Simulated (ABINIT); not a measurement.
# RuN (F-43m) in ABINIT: single point with r2SCAN+U

Aim: the single point of RuN with r2SCAN+U.

All numbers are computed with ABINIT 10.8.3 (patched build); they aren't measurements. Logs are shortened: lines on timing, memory, paths and dates and some standing lists are left out, and cuts for length are marked. The log counts tension as positive stress, the text compression.

## Step 1: The structure

Symmetry: F-43m, No. 216, cubic system. Conventional cell: a = 4.895 Å, b = 4.895 Å, c = 4.895 Å, α = 90.00°, β = 90.00°, γ = 90.00°. Ru (site symmetry -43m) has 4 N at 2.12 Å as nearest neighbours. N (site symmetry -43m) has 4 Ru at 2.12 Å as nearest neighbours.

The cell comes from a database or a generator and needn't be the stable form of this composition.

## Step 2: Single point, r2SCAN+U

run.abi reads:

```
# Pseudopotentials
pp_dirpath "./"
pseudos "Ru.GGA_PBE-JTH.xml, N.GGA_PBE-JTH.xml"

# Structure
acell 3.461202134 3.461202134 3.461202134 Angstrom
rprim
     0.0000000000     0.7071067812     0.7071067812
     0.7071067812     0.0000000000     0.7071067812
     0.7071067812     0.7071067812     0.0000000000
ntypat 2
znucl 44 7
natom 2
typat 1 2
xred
     0.0000000000     0.0000000000     0.0000000000
     0.2500000000     0.2500000000     0.2500000000

# Plane-wave basis
ecut 24.0
pawecutdg 46.0

# k points
kptopt 1
ngkpt 7 7 7
nshiftk 1
shiftk 0.0 0.0 0.0

# Exchange and correlation
ixc -497498
usekden 1
pawxcdev 0

# Bands and occupations
nband 15
occopt 7
tsmear 0.00183747

# DFT+U
usepawu 1
lpawu 2 -1
upawu 7.0 0.0 eV
jpawu 0.0 0.0 eV

# SCF cycle
nstep 100
tolvrs 1.0e-7

# Output
iomode 3
prtwf 0
prtden 0
prteig 0
prtebands 0
enunit 1
```

Potentials or basis: JTH PAW PBE v2.0.

Launch:

```
abinit run.abi > log 2>&1
```

run.abo:

```text
.Version 10.8.3 of ABINIT
 Symmetries : space group F-4 3 m (#216); Bravais cF (face-center cubic)
================================================================================
 Values of the parameters that define the memory need of the present run
     intxc =       0    ionmov =       0      iscf =      17    lmnmax =      18
     lnmax =       6     mgfft =      30  mpssoang =       3    mqgrid =    3001
     natom =       2  nloc_mem =       2    nspden =       1   nspinor =       1
    nsppol =       1      nsym =      24    n1xccc =       1    ntypat =       2
    occopt =       7   xclevel =       2
       mpw =        1122          nfft =       27000          nkpt =          20
 PAW method is used; the additional fine FFT grid is defined by:
   mgfftf=        40    nfftf =     64000
================================================================================
================================================================================

--------------------------------------------------------------------------------
------------- Echo of variables that govern the present computation ------------
--------------------------------------------------------------------------------
 -outvars: echo values of preprocessed input variables --------
            acell      6.5407240997E+00  6.5407240997E+00  6.5407240997E+00 Bohr
              amu      1.01070000E+02  1.40067400E+01
             ecut      2.40000000E+01 Hartree
           enunit           1
              ixc     -497498
         kptrlatt        7    0    0      0    7    0      0    0    7
          kptrlen      4.57850687E+01
            lpawu           2      -1
            natom           2
            nband          15
            ngfft          30      30      30
          ngfftdg          40      40      40
             nkpt          20
            nstep         100
             nsym          24
           ntypat           2
           occopt           7
        pawecutdg      4.60000000E+01 Hartree
         pawxcdev           0
           prtden           0
        prtebands           0
           prteig           0
          prtkden           1
            prtwf           0
            rprim      0.0000000000E+00  7.0710678120E-01  7.0710678120E-01
                       7.0710678120E-01  0.0000000000E+00  7.0710678120E-01
                       7.0710678120E-01  7.0710678120E-01  0.0000000000E+00
          spgroup         216
           tolvrs      1.00000000E-07
           tsmear      1.83747000E-03 Hartree
            typat      1  2
            upawu      2.57245255E-01  0.00000000E+00 Hartree
          usekden           1
          usepawu           1
           useylm           1
           xangst      0.0000000000E+00  0.0000000000E+00  0.0000000000E+00
                       1.2237197500E+00  1.2237197500E+00  1.2237197500E+00
            xcart      0.0000000000E+00  0.0000000000E+00  0.0000000000E+00
[... 155 lines left out ...]
       0.000000000000      0.000000000000      0.000000000000
       0.250000000000      0.250000000000      0.250000000000
 rms dE/dt=  4.3452E-29; max dE/dt=  1.0097E-28; dE/dt below (all hartree)
    1      -0.000000000000      0.000000000000      0.000000000000
    2       0.000000000000      0.000000000000      0.000000000000

 cartesian coordinates (angstrom) at end:
    1      0.00000000000000     0.00000000000000     0.00000000000000
    2      1.22371975002766     1.22371975002766     1.22371975002766

 cartesian forces (hartree/bohr) at end:
    1     -0.00000000000000    -0.00000000000000     0.00000000000000
    2      0.00000000000000     0.00000000000000    -0.00000000000000
 frms,max,avg= 6.3024433E-30 7.2774347E-30   0.000E+00  0.000E+00  0.000E+00 h/b

 cartesian forces (eV/Angstrom) at end:
    1     -0.00000000000000    -0.00000000000000     0.00000000000000
    2      0.00000000000000     0.00000000000000    -0.00000000000000
 frms,max,avg= 3.2408467E-28 3.7422074E-28   0.000E+00  0.000E+00  0.000E+00 e/A
 length scales=  6.540724099668  6.540724099668  6.540724099668 bohr
              =  3.461202134000  3.461202134000  3.461202134000 angstroms
 Fermi (or HOMO) energy (eV) =   7.40426   Average Vxc (eV)= -11.45799
 Eigenvalues (   eV  ) for nkpt=  20  k points:
 kpt#   1, nband= 15, wtk=  0.00292, kpt=  0.0000  0.0000  0.0000 (reduced coord)
 -68.04182  -37.19226  -37.19226  -37.19226   -8.54109    2.29867    2.29867    2.29867
   3.71594    3.71594    8.64691   11.70681   11.70681   11.70681   21.42594
 prteigrs : prtvol=0 or 1, do not print more k-points.

--- !EnergyTerms
iteration_state     : {dtset: 1, }
comment             : Components of total free energy in Hartree
kinetic             :  1.71153196121145E+01
hartree             :  2.38273214052245E+01
xc                  : -6.18931420267819E+00
Ewald energy        : -7.65761594230671E+01
psp_core            :  3.74149176594218E+00
local_psp           : -7.50359969071539E+01
PAW spherical_terms :  2.32694715141060E+01
internal            : -8.98478662355121E+01
'-kT*entropy'       : -3.63004279716931E-05
total_energy        : -8.98479025359400E+01
total_energy_eV     : -2.44488597929672E+03
...

--- !EnergyTermsDC
iteration_state     : {dtset: 1, }
comment             : '"Double-counting" decomposition of free energy'
band_energy         : -1.23276414269661E+01
Ewald energy        : -7.65761594230671E+01
psp_core            :  3.74149176594218E+00
xc_dc               : -2.18572532591940E+01
PAW spherical_terms :  1.71716976291920E+01
internal            : -8.98478647140930E+01
'-kT*entropy'       : -3.63004279716931E-05
total_energy_dc     : -8.98479010145210E+01
total_energy_dc_eV  : -2.44488593789680E+03
...

--- !EnergyTermsWithPAWCore
iteration_state     : {dtset: 1, }
comment             : 'Components of total free energy, including PAW core contributions'
Total energy        : -4.58601667886545E+03
Total energy DC     : -4.58601667734403E+03
Total energy (eV)   : -1.24791871179119E+05
Total energy DC (eV): -1.24791871137719E+05
...

 Cartesian components of stress tensor (hartree/bohr^3)
  sigma(1 1)=  1.00791122E-03  sigma(3 2)=  0.00000000E+00
  sigma(2 2)=  1.00791122E-03  sigma(3 1)=  0.00000000E+00
  sigma(3 3)=  1.00791122E-03  sigma(2 1)=  0.00000000E+00

-Cartesian components of stress tensor (GPa)         [Pressure= -2.9654E+01 GPa]
- sigma(1 1)=  2.96537718E+01  sigma(3 2)=  0.00000000E+00
- sigma(2 2)=  2.96537718E+01  sigma(3 1)=  0.00000000E+00
- sigma(3 3)=  2.96537718E+01  sigma(2 1)=  0.00000000E+00

== END DATASET(S) ==============================================================
================================================================================

 -outvars: echo values of variables after computation  --------
            acell      6.5407240997E+00  6.5407240997E+00  6.5407240997E+00 Bohr
           etotal     -8.9847901015E+01
            fcart     -7.2774346830E-30 -3.6387173415E-30  7.2774346830E-30
                       7.2774346830E-30  3.6387173415E-30 -7.2774346830E-30
            rprim      0.0000000000E+00  7.0710678120E-01  7.0710678120E-01
                       7.0710678120E-01  0.0000000000E+00  7.0710678120E-01
                       7.0710678120E-01  7.0710678120E-01  0.0000000000E+00
           strten      1.0079112173E-03  1.0079112173E-03  1.0079112173E-03
                       0.0000000000E+00  0.0000000000E+00  0.0000000000E+00
           xangst      0.0000000000E+00  0.0000000000E+00  0.0000000000E+00
                       1.2237197500E+00  1.2237197500E+00  1.2237197500E+00
             xred      0.0000000000E+00  0.0000000000E+00  0.0000000000E+00
                       2.5000000000E-01  2.5000000000E-01  2.5000000000E-01
 Calculation completed.
```

Wall time 66 s (1 thread of Arm Neoverse V1, shared host); peak memory 0.12 GiB.

What came out:

| Quantity | Value |
| --- | --- |
| Free energy | -2444.8859 eV |
| Band gap on the k mesh | none (metal or under the smearing width) |
| Valence electrons inside the program's atomic spheres | Ru 13.51; N 2.46 |

Levels at points of the mesh, in eV from the Fermi level:
```
           k point  band 7  band 8  band 9  band 10  band 11  band 12  band 13  band 14
(0.00, 0.00, 0.00)   -5.11   -5.11   -3.69    -3.69     1.24     4.30     4.30     4.30
```

Caveat: the cutoff is too short for stress, so the log's stress isn't used; totals of a meta-GGA on PAW files have another zero than those of a GGA; the PAW data sets were made with another functional, which shifts forces and pressure a little; U without spin polarisation on a metal has little footing.
